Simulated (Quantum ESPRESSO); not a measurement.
## SiC (Moissanite 3C): modes at Γ and the response to a field

Aim: the zone-centre modes of SiC (Moissanite 3C).

Method: DFT LDA, scalar-relativistic, plane waves, PseudoDojo norm-conserving pseudopotentials, in Quantum ESPRESSO 7.5.

### 1. The structure

Symmetry: F-43m, No. 216, cubic system. Conventional cell: a = 4.358 Å, b = 4.358 Å, c = 4.358 Å, α = 90.00°, β = 90.00°, γ = 90.00°. Si has 4 C at 1.89 Å nearest. Nearest to C lie 4 Si at 1.89 Å. Farther neighbours are not listed.

### 2. A first look

Before anything dear is run, a loose run with smearing shows whether this is a metal and how far the cell is from rest.

Input file probe.in:

```
&control
   calculation = 'scf'
   prefix = 'x'
   outdir = './tmp'
   pseudo_dir = './pseudo'
   tprnfor = .true.
   tstress = .true.
   verbosity = 'high'
/
&system
   ibrav = 0
   nat = 2
   ntyp = 2
   ecutwfc = 90.0
   occupations = 'smearing'
   smearing = 'gaussian'
   degauss = 0.01
/
&electrons
   conv_thr = 1.0d-07
   mixing_beta = 0.7
   electron_maxstep = 100
/
ATOMIC_SPECIES
 Si     28.0850  Si.upf
 C      12.0110  C.upf
CELL_PARAMETERS angstrom
    -2.179000000    0.000000000    2.179000000
     0.000000000    2.179000000    2.179000000
    -2.179000000    2.179000000    0.000000000
ATOMIC_POSITIONS crystal
 Si     0.000000000   0.000000000   0.000000000
 C      0.250000000   0.250000000   0.250000000
K_POINTS automatic
 8 8 8 0 0 0
```

Started as:

```bash
> OMP_NUM_THREADS=1 mpirun -n 4 pw.x -nk 4 -in probe.in > probe.out
```

What it wrote:

```text
[banners, grids, parts of the stress and lines that vanish by symmetry left out]
Program PWSCF v.7.5
     Message from routine setup:
     using ibrav=0 with symmetry is DISCOURAGED, use correct ibrav instead
[...]
kinetic-energy cutoff     =      90.0000  Ry
     charge density cutoff     =     360.0000  Ry
     scf convergence threshold =      1.0E-07
[...]
Exchange-correlation= SLA  PW   NOGX NOGC
                           (   1   4   0   0   0   0   0)
[...]
24 Sym. Ops. (no inversion) found
[...]
(     0          1          0      )
                  (     0          0          1      )
[...]
(  0.0000000  1.0000000  0.0000000 )
                  ( -0.0000000 -0.0000000  1.0000000 )
[...]
(     1          0         -1      )
                  (     0          0         -1      )
[...]
(  0.0000000  1.0000000  0.0000000 )
[...]
(    -1          0          1      )
                  (    -1          0          0      )
[...]
( -0.0000000 -0.0000000  1.0000000 )
                  (  0.0000000 -1.0000000 -0.0000000 )
[...]
number of k points=    29  Gaussian smearing, width (Ry)=  0.0100
[...]
End of self-consistent calculation
[...]
the Fermi energy is     9.9917 ev
!    total energy              =     -20.63322436 Ry
[...]
convergence has been achieved in   8 iterations
[...]
atom    1 type  1   force =     0.00000000    0.00000000   -0.00000000
     atom    2 type  2   force =    -0.00000000   -0.00000000    0.00000000
[...]
Total force =     0.000000     Total SCF correction =     0.000000
[...]
total   stress  (Ry/bohr**3)                   (kbar)     P=      -48.87
[...]
XML data file, charge density, pseudopotentials, collected wavefunctions

   JOB DONE.
```

Elapsed: 2.8 s, on 4 MPI ranks of Arm Neoverse V1, shared host; 11 s of CPU time.

Numbers from this step:

```
volume per atom   : 10.35 Å³
pressure          : -4.887 GPa
gap on the k-mesh : 1.328 eV
```

A gap of 1.3 eV opens on this mesh, so the crystal is taken as an insulator; the start stands at -4.9 GPa.

### 3. Relaxation

The relaxation runs at a cutoff a fifth above that of the response, since stress converges more slowly with the basis than frequencies do. Forces and stress are brought to rest with tight thresholds.

Input file relax.in:

```
&control
   calculation = 'vc-relax'
   prefix = 'x'
   outdir = './tmp'
   pseudo_dir = './pseudo'
   tprnfor = .true.
   tstress = .true.
   forc_conv_thr = 2.0d-05
   etot_conv_thr = 1.0d-07
   nstep = 40
/
&system
   ibrav = 0
   nat = 2
   ntyp = 2
   ecutwfc = 108
   occupations = 'fixed'
   nbnd = 6
/
&electrons
   conv_thr = 1.0d-11
   mixing_beta = 0.7
   electron_maxstep = 100
/
&ions
/
&cell
   press_conv_thr = 0.2
/
ATOMIC_SPECIES
 Si     28.0850  Si.upf
 C      12.0110  C.upf
CELL_PARAMETERS angstrom
    -2.179000000    0.000000000    2.179000000
     0.000000000    2.179000000    2.179000000
    -2.179000000    2.179000000    0.000000000
ATOMIC_POSITIONS crystal
 Si     0.000000000   0.000000000   0.000000000
 C      0.250000000   0.250000000   0.250000000
K_POINTS automatic
 10 10 10 0 0 0
```

Started as:

```bash
> OMP_NUM_THREADS=1 mpirun -n 4 pw.x -nk 4 -in relax.in > relax.out
```

What it wrote:

```text
[banners, grids, parts of the stress and lines that vanish by symmetry left out]
[banner, memory and clock lines left out]
Program PWSCF v.7.5

[...]
kinetic-energy cutoff     =     108.0000  Ry
     charge density cutoff     =     432.0000  Ry
     scf convergence threshold =      1.0E-11
[...]
energy convergence thresh.=      1.0E-07
     force convergence thresh. =      2.0E-05
     press convergence thresh. =      2.0E-01
     Exchange-correlation= SLA  PW   NOGX NOGC
                           (   1   4   0   0   0   0   0)
[...]
24 Sym. Ops. (no inversion) found
[...]
number of k points=    47
[...]
End of self-consistent calculation
[...]
highest occupied, lowest unoccupied level (ev):     9.2524   10.5812
!    total energy              =     -20.63331281 Ry
[...]
convergence has been achieved in  20 iterations
[...]
atom    1 type  1   force =     0.00000000    0.00000000    0.00000000
     atom    2 type  2   force =    -0.00000000   -0.00000000    0.00000000
     Total force =     0.000000     Total SCF correction =     0.000000
[...]
total   stress  (Ry/bohr**3)                   (kbar)     P=      -49.01
[...]
number of bfgs steps    =   0
[...]
CELL_PARAMETERS (angstrom)
[...]
ATOMIC_POSITIONS (crystal)
Si               0.0000000000        0.0000000000        0.0000000000
C                0.2500000000        0.2500000000        0.2500000000
[...]
New effective cutoffs (rho, wfc):  438.01  109.81
[...]
End of self-consistent calculation
[...]
highest occupied, lowest unoccupied level (ev):     9.5690   10.8774
!    total energy              =     -20.63383038 Ry
[...]
convergence has been achieved in  10 iterations
[...]
atom    1 type  1   force =     0.00000000    0.00000000    0.00000000
     atom    2 type  2   force =    -0.00000000   -0.00000000   -0.00000000
     Total force =     0.000000     Total SCF correction =     0.000000
[...]
total   stress  (Ry/bohr**3)                   (kbar)     P=        6.13
[...]
number of bfgs steps    =   1
[...]
CELL_PARAMETERS (angstrom)
[...]
ATOMIC_POSITIONS (crystal)
Si               0.0000000000        0.0000000000       -0.0000000000
C                0.2500000000        0.2500000000        0.2500000000
[...]
New effective cutoffs (rho, wfc):  437.21  109.61
[...]
End of self-consistent calculation
[...]
highest occupied, lowest unoccupied level (ev):     9.5339   10.8446
!    total energy              =     -20.63383795 Ry
[...]
convergence has been achieved in  10 iterations
[...]
atom    1 type  1   force =    -0.00000000    0.00000000   -0.00000000
     atom    2 type  2   force =     0.00000000   -0.00000000    0.00000000
     Total force =     0.000000     Total SCF correction =     0.000000
[...]
total   stress  (Ry/bohr**3)                   (kbar)     P=       -0.20
[...]
number of bfgs steps    =   2
[...]
small trust_radius: resetting bfgs history
[...]
CELL_PARAMETERS (angstrom)
[...]
ATOMIC_POSITIONS (crystal)
Si               0.0000000000        0.0000000000       -0.0000000000
C                0.2500000000        0.2500000000        0.2500000000
[...]
New effective cutoffs (rho, wfc):  437.23  109.62
[...]
End of self-consistent calculation
[...]
highest occupied, lowest unoccupied level (ev):     9.5352   10.8458
!    total energy              =     -20.63383795 Ry
[...]
convergence has been achieved in   7 iterations
[...]
atom    1 type  1   force =    -0.00000000   -0.00000000    0.00000000
     atom    2 type  2   force =    -0.00000000   -0.00000000    0.00000000
     Total force =     0.000000     Total SCF correction =     0.000000
[...]
total   stress  (Ry/bohr**3)                   (kbar)     P=        0.03
[...]
bfgs converged in   4 scf cycles and   3 bfgs steps
[...]
End of BFGS Geometry Optimization
     Final enthalpy           =     -20.6338379547 Ry
     File ./tmp/x.bfgs deleted, as requested
[...]
CELL_PARAMETERS (angstrom)
[...]
ATOMIC_POSITIONS (crystal)
Si               0.0000000000        0.0000000000       -0.0000000000
C                0.2500000000        0.2500000000        0.2500000000
[...]
Final scf calculation at the relaxed structure.
[...]
kinetic-energy cutoff     =     108.0000  Ry
     charge density cutoff     =     432.0000  Ry
     scf convergence threshold =      1.0E-13
[...]
press convergence thresh. =      2.0E-01
     Exchange-correlation= SLA  PW   NOGX NOGC
                           (   1   4   0   0   0   0   0)
[...]
24 Sym. Ops. (no inversion) found
[...]
number of k points=    47
[...]
c_bands:  2 eigenvalues not converged
     c_bands:  1 eigenvalues not converged
     c_bands:  1 eigenvalues not converged
[...]
c_bands:  1 eigenvalues not converged
[...]
End of self-consistent calculation
[...]
highest occupied, lowest unoccupied level (ev):     9.5352   10.8458
!    total energy              =     -20.63383593 Ry
[...]
convergence has been achieved in  16 iterations
[...]
atom    1 type  1   force =    -0.00000000   -0.00000000    0.00000000
     atom    2 type  2   force =     0.00000000    0.00000000   -0.00000000
     Total force =     0.000000     Total SCF correction =     0.000000
[...]
total   stress  (Ry/bohr**3)                   (kbar)     P=        0.04
[...]
XML data file, charge density, pseudopotentials, collected wavefunctions
```

The job ended after 24 s (4 MPI ranks).

Relaxation path:

| step | energy less that of the first step (eV) | largest force (eV/Å) | pressure (GPa) | volume (Å³) |
| --- | --- | --- | --- | --- |
| 1 | 0.0000 | 0.0000 | -4.90 | 20.69 |
| 2 | -0.0070 | 0.0000 | 0.61 | 20.18 |
| 3 | -0.0071 | 0.0000 | -0.02 | 20.23 |
| 4 | -0.0071 | 0.0000 | 0.00 | 20.23 |
| 5 | -0.0071 | 0.0000 | 0.00 | 20.23 |

| conventional cell, symmetrised | before | after | change |
| --- | --- | --- | --- |
| a (Å) | 4.358 | 4.326 | -0.7 % |
| b (Å) | 4.358 | 4.326 | -0.7 % |
| c (Å) | 4.358 | 4.326 | -0.7 % |
| volume (Å³/atom) | 10.35 | 10.12 | -2.2 % |

Final coordinates:

```
CELL_PARAMETERS angstrom
-2.16277 0.00000 2.16277
0.00000 2.16277 2.16277
-2.16277 2.16277 0.00000
ATOMIC_POSITIONS crystal
Si 0.00000 0.00000 0.00000
C 0.25000 0.25000 0.25000
```

The last row of the table of steps is pw.x's closing run on a basis chosen anew for the final cell, so its energy can jump.

Numbers from this step:

```
volume per atom   : 10.12 Å³
pressure          : 0.004 GPa
gap on the k-mesh : 1.311 eV
```

The volume changes by -2.2 % from the cell with which this run began.

### 4. Self-consistent run for the response

Perturbation theory inherits every error of the wavefunctions, so the threshold is set near the limit of the arithmetic. With a gap, occupations are fixed, which also allows the response to an electric field.

Input file scf.in:

```
&control
   calculation = 'scf'
   prefix = 'x'
   outdir = './tmp'
   pseudo_dir = './pseudo'
   tprnfor = .true.
   tstress = .true.
/
&system
   ibrav = 0
   nat = 2
   ntyp = 2
   ecutwfc = 90.0
   occupations = 'fixed'
   nbnd = 6
/
&electrons
   conv_thr = 1.0d-12
   mixing_beta = 0.7
   electron_maxstep = 100
/
ATOMIC_SPECIES
 Si     28.0850  Si.upf
 C      12.0110  C.upf
CELL_PARAMETERS angstrom
    -2.162766515    0.000000000    2.162766515
     0.000000000    2.162766515    2.162766515
    -2.162766515    2.162766515    0.000000000
ATOMIC_POSITIONS crystal
 Si     0.000000000   0.000000000   0.000000000
 C      0.250000000   0.250000000   0.250000000
K_POINTS automatic
 12 12 12 0 0 0
```

Started as:

```bash
> OMP_NUM_THREADS=1 mpirun -n 4 pw.x -nk 4 -in scf.in > scf.out
```

What it wrote:

```text
[banners, grids, parts of the stress and lines that vanish by symmetry left out]
[banner, memory and clock lines left out]
Program PWSCF v.7.5

[...]
kinetic-energy cutoff     =      90.0000  Ry
     charge density cutoff     =     360.0000  Ry
     scf convergence threshold =      1.0E-12
[...]
Exchange-correlation= SLA  PW   NOGX NOGC
                           (   1   4   0   0   0   0   0)
[...]
24 Sym. Ops. (no inversion) found
[...]
number of k points=    72
[...]
c_bands:  1 eigenvalues not converged
[...]
End of self-consistent calculation
[...]
highest occupied, lowest unoccupied level (ev):     9.5350   10.8458
!    total energy              =     -20.63383628 Ry
[...]
convergence has been achieved in  21 iterations
[...]
atom    1 type  1   force =    -0.00000000    0.00000000   -0.00000000
     atom    2 type  2   force =     0.00000000   -0.00000000    0.00000000
     Total force =     0.000000     Total SCF correction =     0.000000
[...]
total   stress  (Ry/bohr**3)                   (kbar)     P=        0.06
[...]
XML data file, charge density, pseudopotentials, collected wavefunctions
```

Run time: 8.9 s. Hardware: 4 MPI ranks.

This step gave:

```
pressure : 0.006000 GPa
```

The cell stands at 0.0060 GPa, close enough for phonons.

(Continued in part 2 of 4.)

[Host names and launcher messages were left out of these logs when they were recorded.]

[Logs are printed without paths, hosts, clocks, repeated set-up lines and the standing remarks that a program may print on its own settings, such as how far it seeks lower states.]

[Hosts, paths, dates, database ids (printed as entryN), source tags and the programs' standing remarks are cut or masked in the printed files.]
